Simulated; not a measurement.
The calculation used DFT PBE, scalar-relativistic, plane waves, PAW. All cells share a 420 eV cutoff and Γ-centred k meshes spaced at most about 0.3 Å⁻¹ (about 0.25 or finer for metals, 2π included). No spin polarisation.

All energies are static (0 K, no zero-point motion).

Two relaxed structures of Si3B5:

1. Space group R3m (No. 160), trigonal, a = 3.093 Å, c = 31.120 Å. Around Si on its first site lie 3 B at 1.98 Å and 1 Si at 2.37 Å; Si on its second site is surrounded by 1 Si at 2.37 Å and 3 Si at 2.56 Å; around Si on its third site lie 3 B at 2.03 Å and 3 Si at 2.56 Å; B on its first site is surrounded by 1 B at 1.70 Å and 3 Si at 2.03 Å; B on its second site has 1 B at 1.70 Å, 3 B at 1.81 Å and 3 B at 2.04 Å; 3 more sites not described.

2. Space group P-62m (No. 189), hexagonal, a = 5.177 Å, c = 3.068 Å. Si has 4 B at 2.22 Å, 6 B at 2.41–2.51 Å and 2 Si at 2.56 Å; B on a site of symmetry m2m is surrounded by 2 B at 1.73 Å, 4 Si at 2.22 Å and 2 Si at 2.51 Å; around B on a site of symmetry -6 lie 3 B at 1.73 Å and 6 Si at 2.41 Å.

Question: Which would you expect to be lower, and how large is the difference?

Answer: Cell 1 is lower, by 84 meV/atom. Cell 1 has space group R3m (No. 160), 10.7 Å³/atom and no gap on its mesh; cell 2 has space group P-62m (No. 189), 8.9 Å³/atom and no gap. Counting B atoms around Si (those within 1.25 times the shortest such distance or 1.15 times the sum of covalent radii, 1.27 where that leaves under three; a plus sign parts nearer from farther groups; the shortest distance is added where it exceeds 1.18 times the sum of covalent radii; a slash parts the counts of unlike sites), cell 1 has Si 3/3+3 from 3.3 Å and cell 2 has Si 10. Cell 1 holds Si–Si pairs (shortest 2.37 Å) and B–B nets (shortest 1.67 Å); cell 2 holds B–B nets (shortest 1.73 Å). The lower one is the more open, so pressure narrows the difference. Even the lower one lies +0.49 eV/atom against the reference forms of the elements (uncorrected), so neither is stable at this level. Both come from invented guesses. The lowest form computed isn't among them: it has space group C2 (No. 5), 10.9 Å³/atom and lies 200 meV/atom below the best shown.

Cells relaxed within their symmetry can be saddle points. Some types were kept out of the candidates beforehand, so the set may lack a known form.
